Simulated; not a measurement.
# LuP: a single-point run

Aim: a sound single-point run of LuP. The structure is shown as the input types it.

Computed with an electronic-structure code (density functional or hybrid calculation with the settings of its input, plane waves (as first typed), unless a step's input says otherwise).

5 further runs of the same task are left out: 5 that didn't finish.

**1. The system as given**

The structure is cubic, space group Fm-3m (No. 225). Conventional cell: a = 5.520 Å, b = 5.520 Å, c = 5.520 Å, α = 90.00°, β = 90.00°, γ = 90.00°. Lu (site symmetry m-3m) has 6 P at 2.76 Å as nearest neighbours. P (site symmetry m-3m) is surrounded by 6 Lu at 2.76 Å.

Coordinates:

```
CELL_PARAMETERS angstrom
0.00000 2.75996 2.75996
2.75996 0.00000 2.75996
2.75996 2.75996 0.00000
ATOMIC_POSITIONS crystal
Lu 0.00000 0.00000 0.00000
P 0.50000 0.50000 0.50000
```

**2. Input and run**

Contents of input.yaml:

```yaml
crystal:
  lattice:
    - [0.0, 2.7599572933, 2.7599572933]
    - [2.7599572933, 0.0, 2.7599572933]
    - [2.7599572933, 2.7599572933, 0.0]
  atoms:
    - { symbol: Lu, position: [0.0, 0.0, 0.0] }
    - { symbol: P, position: [0.5, 0.5, 0.5] }
kpoints:
  mp_grid: { grid: [6, 6, 6] }
hamiltonian:
  xc: pbe
scf:
  occupations: { method: fermi_dirac, width: 0.02 }
  n_extra_bands: 4
  convergence: { dr2_threshold: 0.01 }
  max_iter: 51
output:
  forces: true
  stress: true
  eigenvalues: true
```

Command:

```sh
> dft run input.yaml --threads 4 --pin off --max-ram 3686MiB --backend cpu --events-out ev --progress --plain --runs-dir out
```

**Question.** How will this run end, and is anything wrong with its input?

The program finished normally, with warnings (force scf threshold loose, stress scf threshold loose). Its log warns: «scf.convergence.dr2_threshold = 1e-2 eV is looser than this run's default, which is 1e-7 eV or tighter. The error in the forces grows as the threshold's square root ...»

The threshold asked is loose, but the program put off the close and ended at dr2 = 3.2e-8, so little accuracy was lost here.

To check: delete scf.convergence.dr2_threshold (the default then holds).

Of two timed runs behind this (inputs of 2 atoms), the shorter took 0.36 s of wall time and the longer 0.6 s, on 4 threads of Arm Neoverse V2. Among them: PBE single point, 0.36 s. The hosts were shared, so the times are rough. The program was a development build.
